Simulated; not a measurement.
The calculation used DFT PBE, scalar-relativistic, plane waves, PAW. The screen uses 420 eV, coarse Γ-centred meshes (up to 0.6 Å⁻¹ on the start cell), Gaussian smearing of 0.2 eV, tolerances of 0.08 eV/Å and 0.8 GPa and 16 steps at most, with the symmetry of each start kept. No spin polarisation. Energies are free energies per atom, good to about 0.1 eV/atom between metallic cells, end volumes are rough, and groups of ends are read at 0.1 Å.

Two unrelaxed guesses for MgCd₃Se₃:

A.

```xyz
7
Lattice="4.2000 0.0000 0.0000 0.0000 4.2000 0.0000 0.0000 0.0000 10.5000" Properties=species:S:1:pos:R:3 pbc="T T T"
Mg    2.1000    2.1000    3.0030
Cd    0.0000    0.0000    5.9955
Cd    0.0000    0.0000    0.0000
Cd    2.1000    2.1000    8.9985
Se    0.0000    2.1000    4.5045
Se    2.1000    0.0000    1.5015
Se    2.1000    0.0000    7.4970
```

B.

```xyz
7
Lattice="4.1235 0.0000 0.0000 0.0000 4.1235 0.0000 0.0000 0.0000 9.5421" Properties=species:S:1:pos:R:3 pbc="T T T"
Mg    0.0000    0.0000    4.7710
Cd    2.0617    2.0617    2.6508
Cd    2.0617    2.0617    6.8913
Cd    0.0000    0.0000    0.0000
Se    0.0000    0.0000    3.2004
Se    0.0000    0.0000    6.3417
Se    2.0617    2.0617    0.0000
```

Question: Which is lower as given, and which after relaxing?

Answer: As given, A is lower by 2.99 eV/atom. Relaxed, A is lower by 0.22 eV/atom, so the order holds. A goes from Pmm2 at 26.5 Å³/atom to Pmm2 at 28.3 Å³/atom and gains 0.05 eV/atom. B goes from P4/mmm at 23.2 Å³/atom to P4/mmm at 25.6 Å³/atom and gains 2.82 eV/atom. The closest pair in A goes from Cd–Se at 2.58 Å to Mg–Se at 2.57 Å. The closest pair in B goes from Mg–Se at 1.57 Å to Mg–Se at 2.49 Å. At the end: counting Se atoms around Cd and Mg (those within 1.25 times the shortest such distance or 1.15 times the sum of covalent radii, 1.27 where that leaves under three; a slash parts the counts of unlike sites), A has Mg 4, Cd 2/4 and B has Mg 2, Cd 5/6.

Of two of the runs behind this (PBE cell relaxation; inputs of 7 atoms), the shorter took 69 s of wall time and the longer 72 s, on one thread of Intel Xeon Platinum 8259CL (Skylake/Cascade Lake). Launch command: `dft run input.yaml --threads 1 --pin off --max-ram 2560MiB --backend cpu --events-out ev --progress --plain --runs-dir out`. The hosts were shared with other jobs. The program was a development build.
